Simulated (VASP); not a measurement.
# Hf₁₂H: harmonic vibrations of an adsorbate, by atoms left free

Hf₁₂H, slab, 13 atoms in the cell. PBE, harmonic vibrations; PAW potentials Hf_pv, H (PBE set).

| Atoms left free | Zero-point energy (eV) | Vibrational entropy at 298 K (meV/K) | Displaced cells | Ionic steps, all stages | Electronic steps, all stages |
|---|---|---|---|---|---|
| the adsorbate | 0.161 | 0.022 | 6 | 68 | 1384 |
| the adsorbate and the three nearest surface atoms | 0.214 | 1.443 | 24 | 86 | 1632 |
| the adsorbate and four metal atoms around it | 0.235 | 1.869 | 30 | 92 | 1713 |

Limits: the slab is thin and the surface cell small, so the value carries both errors; the zero-point energy and the entropy count all atoms left free, so they grow with their number.

## Input of the first row

INCAR.step1:
```
SYSTEM = Hf12H
ALGO     = Normal         ! electronic algorithm
EDIFF    = 1E-7           ! SCF threshold, eV
EDIFFG   = -0.01          ! ionic threshold
ENCUT    = 250            ! plane-wave cutoff, eV
IBRION   = 2              ! ionic algorithm
ISIF     = 2              ! what is computed and relaxed
ISMEAR   = 1              ! smearing method
KPAR     = 2            
LASPH    = .TRUE.         ! aspherical terms in the spheres
LCHARG   = .FALSE.        ! write CHGCAR
LREAL    = .FALSE.        ! projectors in reciprocal space
LWAVE    = .FALSE.        ! write WAVECAR
NELM     = 100            ! most SCF steps
NSW      = 100            ! ionic steps
POTIM    = 0.5            ! step
PREC     = Accurate       ! precision mode
SIGMA    = 0.1            ! smearing width, eV
```

INCAR.step2, as INCAR.step1 but for:
```
- EDIFFG = -0.01
- IBRION = 2
- ISIF = 2
- NSW = 100
- POTIM = 0.5
+ IBRION = 5
+ NFREE = 2
+ NSW = 1
+ POTIM = 0.015
```

KPOINTS:
```
k-points
0
Gamma
  3 3 1
```

POSCAR.step1:
```
Hf12H
1.0
    7.2200000000      0.0000000000      0.0000000000
    3.6100000000      5.1053109602      0.0000000000
    0.0000000000      0.0000000000     20.2753109602
Hf H
12 1
Selective dynamics
Direct
    0.0000000000      0.0000000000      0.2959264108  F F F
    0.5000000000      0.0000000000      0.2959264108  F F F
    0.0000000000      0.5000000000      0.2959264108  F F F
    0.5000000000      0.5000000000      0.2959264108  F F F
   -0.2500000000      0.5000000000      0.4218261065  T T T
    0.2500000000      0.5000000000      0.4218261065  T T T
   -0.2500000000      1.0000000000      0.4218261065  T T T
    0.2500000000      1.0000000000      0.4218261065  T T T
    0.0000000000      0.0000000000      0.5477258022  T T T
    0.5000000000      0.0000000000      0.5477258022  T T T
    0.0000000000      0.5000000000      0.5477258022  T T T
    0.5000000000      0.5000000000      0.5477258022  T T T
    0.1875000000      0.1250000000      0.5852332304  T T T
```

POSCAR.step2:
```
Hf12H
1.0
    7.2200000000      0.0000000000      0.0000000000
    3.6100000000      5.1053109602      0.0000000000
    0.0000000000      0.0000000000     20.2753109602
Hf H
12 1
Selective dynamics
Direct
    0.0000000000      0.0000000000      0.2959264108  F F F
    0.5000000000      0.0000000000      0.2959264108  F F F
    0.0000000000      0.5000000000      0.2959264108  F F F
    0.5000000000      0.5000000000      0.2959264108  F F F
    0.6912257036      0.6142353195      0.4103082675  F F F
    0.1945389770      0.6142353195      0.4103082675  F F F
    0.6938852060      0.1122295880      0.4091167610  F F F
    0.1913842177      0.1172315647      0.4082070694  F F F
    0.9994508333      0.0112103244      0.5248699366  F F F
    0.4893388423      0.0112103244      0.5248699366  F F F
    0.9968612985      0.5062774030      0.5259585873  F F F
    0.5026013835      0.4947972331      0.5239057261  F F F
    0.1811838965      0.1376322071      0.5743147237  T T T
```

Commands (each step's output is kept before the next begins):
```
cat potpaw_PBE.64/Hf_pv/POTCAR potpaw_PBE.64/H/POTCAR > POTCAR
cp INCAR.step1 INCAR
cp POSCAR.step1 POSCAR
mpirun -np 4 vasp_std > vasp.out
# POSCAR: the relaxed cell, only the named atoms free
cp INCAR.step2 INCAR
cp POSCAR.step2 POSCAR
mpirun -np 4 vasp_std > vasp.out
```

VASP 6.6.1 took 2691 s on 4 cores (Intel Xeon Platinum 8488C (Sapphire Rapids)), a shared host.
